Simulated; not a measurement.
An ordered 8-atom cell of AlBAs₂ on the zincblende lattice (P-4m2) at its r2SCAN geometry, run in a plane-wave code at 2 levels of theory. (Calculated; spin-unpolarised; the phase may be known or hypothetical.)

The HSE06 input:
```yaml
crystal:
  lattice:
    - [3.6634151059, 0.0, 0.0]
    - [0.0, 3.6634151059, 0.0]
    - [0.0, 0.0, 10.7545722386]
  atoms:
    - { symbol: B, position: [0.5, 0.0, 0.8932845166] }
    - { symbol: As, position: [0.5, 0.5, 0.0] }
    - { symbol: B, position: [0.0, 0.5, 0.1067154834] }
    - { symbol: As, position: [0.0, 0.0, 0.213506015] }
    - { symbol: Al, position: [0.5, 0.0, 0.3580924271] }
    - { symbol: As, position: [0.5, 0.5, 0.5] }
    - { symbol: Al, position: [0.0, 0.5, 0.6419075729] }
    - { symbol: As, position: [0.0, 0.0, 0.786493985] }
kpoints:
  mp_grid: { grid: [4, 4, 2] }
  band_path:
    path:
      - [0.0, 0.0, 0.0]
      - [0.0, 0.5, 0.0]
      - [0.5, 0.5, 0.0]
      - [0.0, 0.0, 0.5]
      - [0.0, 0.5, 0.5]
      - [0.5, 0.5, 0.5]
    npoints: 1
hamiltonian:
  xc: hse06
scf:
  occupations: { method: fixed }
  n_extra_bands: 6
output:
  forces: true
  stress: true
  eigenvalues: true
  write_density: true
  write_potential: true
  elf: true
  volumetric_format: npy
```

Main results, then, where recorded, the levels near the gap in eV from the Fermi energy (columns number the bands from 0), one row a point of the path (Γ, X, M, Z, R, A):
```
Crystal: 8 atoms, lattice volume = 144.333 Å³
Symmetry: 8 space group operations
Space group: P-4m2 (ITA 115)
```
```
Basis set: ecut = 420 eV, 2811 PW (Γ)
k-points: 12 of 32
SCF 1 stopped early in 5 iterations: F = -20811.689631 eV  dr2 = 1.65e-5
Exchange kernel: α = 0.2500, screened, ω = 0.2079 Å⁻¹, Wigner–Seitz truncation, v(0) = 1031.6407 eV·Å³, q-mesh 4×4×2
SCF 2 stopped early in 9 iterations: F = -20817.813285 eV  dr2 = 1.26e-6
hybrid outer 1: dexx = +2.195e-2 eV, tail = 1.76e-4 eV
SCF 3 converged in 5 iterations: F = -20817.814150 eV  dr2 = 1.22e-9
hybrid outer 2: dexx = +1.670e-6 eV, tail = 5.19e-8 eV, Δε = 3.23e-3 eV, ΔF = 4.71e-3 eV/Å
Free energy (F): -20817.814150 eV
Fermi energy:    8.308886 eV
--- Forces (eV/Å), atoms counted from 1 ---
  atom   1  B       0.00000      0.00000      0.00429
  atom   2  As      0.00000      0.00000      0.00000
  atom   3  B       0.00000      0.00000    -0.00429
  atom   4  As      0.00000      0.00000    -0.13114
  atom   5  Al      0.00000      0.00000    -0.00817
  atom   6  As      0.00000      0.00000      0.00000
  atom   7  Al      0.00000      0.00000      0.00817
  atom   8  As      0.00000      0.00000      0.13114
--- Stress (GPa, compression-positive) ---
        0.063169       0.000000       0.000000
        0.000000       0.063169       0.000000
        0.000000       0.000000      -0.864632
  P = ⅓ Tr σ = -0.2461 GPa (-2.461 kbar)
```
```tsv
band_31	band_32	band_33	band_34	band_35	band_36	band_37	band_38
-1.720	-1.720	-0.416	0.000	0.000	1.270	1.519	2.315
-2.608	-1.832	-1.808	-0.774	-0.766	1.945	2.025	3.795
-4.595	-3.670	-3.659	-3.611	-3.611	1.303	1.570	2.037
-1.648	-1.375	-1.375	-0.316	-0.316	1.342	1.422	2.549
-2.723	-2.704	-2.607	-0.776	-0.767	2.626	2.654	3.428
-4.438	-4.003	-4.003	-3.900	-3.837	1.928	2.675	2.903
```

The HSE06 gap is direct at Γ: 1.27 eV. The lowest empty level at M lies only 32 meV higher, so the place of the conduction bottom isn't settled.

PBE0. Against the first input these blocks differ (the band path and keys that only write files left aside):
```yaml
hamiltonian:
  xc: pbe0
```

```
Basis set: ecut = 420 eV, 2811 PW (Γ)
k-points: 12 of 32
SCF 1 stopped early in 5 iterations: F = -20811.690366 eV  dr2 = 1.66e-5
SCF 2 stopped early in 8 iterations: F = -20818.107821 eV  dr2 = 5.10e-6
hybrid outer 1: dexx = +3.154e-2 eV, tail = 2.20e-4 eV
SCF 3 converged in 7 iterations: F = -20818.108836 eV  dr2 = 7.52e-10
hybrid outer 2: dexx = +5.618e-6 eV, tail = 1.19e-7 eV, Δε = 3.09e-3 eV, ΔF = 7.61e-3 eV/Å
SCF 4 converged in 2 iterations: F = -20818.108837 eV  dr2 = 2.50e-10
hybrid outer 3: dexx = +7.534e-10 eV, tail = 7.45e-10 eV, Δε = 5.42e-5 eV, ΔF = 2.18e-5 eV/Å
Free energy (F): -20818.108837 eV
Fermi energy:    7.963591 eV
--- Forces (eV/Å), atoms counted from 1 ---
  atom   1  B       0.00000      0.00000      0.00407
  atom   2  As      0.00000      0.00000      0.00000
  atom   3  B       0.00000      0.00000    -0.00407
  atom   4  As      0.00000      0.00000    -0.12507
  atom   5  Al      0.00000      0.00000    -0.00987
  atom   6  As      0.00000      0.00000      0.00000
  atom   7  Al      0.00000      0.00000      0.00987
  atom   8  As      0.00000      0.00000      0.12507
--- Stress (GPa, compression-positive) ---
       -0.063857       0.000000       0.000000
        0.000000      -0.063857       0.000000
        0.000000       0.000000      -0.953959
  P = ⅓ Tr σ = -0.3606 GPa (-3.606 kbar)
```
```tsv
band_31	band_32	band_33	band_34	band_35	band_36	band_37	band_38
-1.752	-1.752	-0.394	0.000	0.000	1.958	2.212	2.997
-2.630	-1.839	-1.814	-0.793	-0.784	2.625	2.706	4.504
-4.654	-3.701	-3.691	-3.645	-3.645	1.976	2.245	2.721
-1.652	-1.395	-1.395	-0.323	-0.323	2.031	2.111	3.246
-2.748	-2.731	-2.629	-0.795	-0.785	3.326	3.353	4.123
-4.489	-4.049	-4.049	-3.938	-3.875	2.613	3.368	3.594
```

The PBE0 gap is direct at Γ: 1.96 eV. The lowest empty level at M lies only 18 meV higher, so the place of the conduction bottom isn't settled. With the atoms held, the mean pressure is -0.4 GPa (compression positive). (The program warns that its thresholds are loose for a hybrid's stress.)

Totals of different functionals can't be compared.

The runs are scalar-relativistic, without spin-orbit coupling.

The meshes of the hybrids are coarse, so their gaps aren't converged to the digits shown.

Wall times with 8 atoms in the input: PBE band structure, 26 s; PBE relaxation, 39 s; r2SCAN relaxation, 56 s; HSE06 single point, 2.9 min; PBE0 single point, 3.4 min. They ran on 4 threads of Intel Xeon at 2.5 GHz (Skylake/Cascade Lake). Launch command: `dft run input.yaml --threads 4 --pin off --max-ram 6451MiB --backend cpu --events-out ev --progress --plain --runs-dir out`. Each time covers all that its run computed. The hosts were shared with other jobs. The program was a development build.
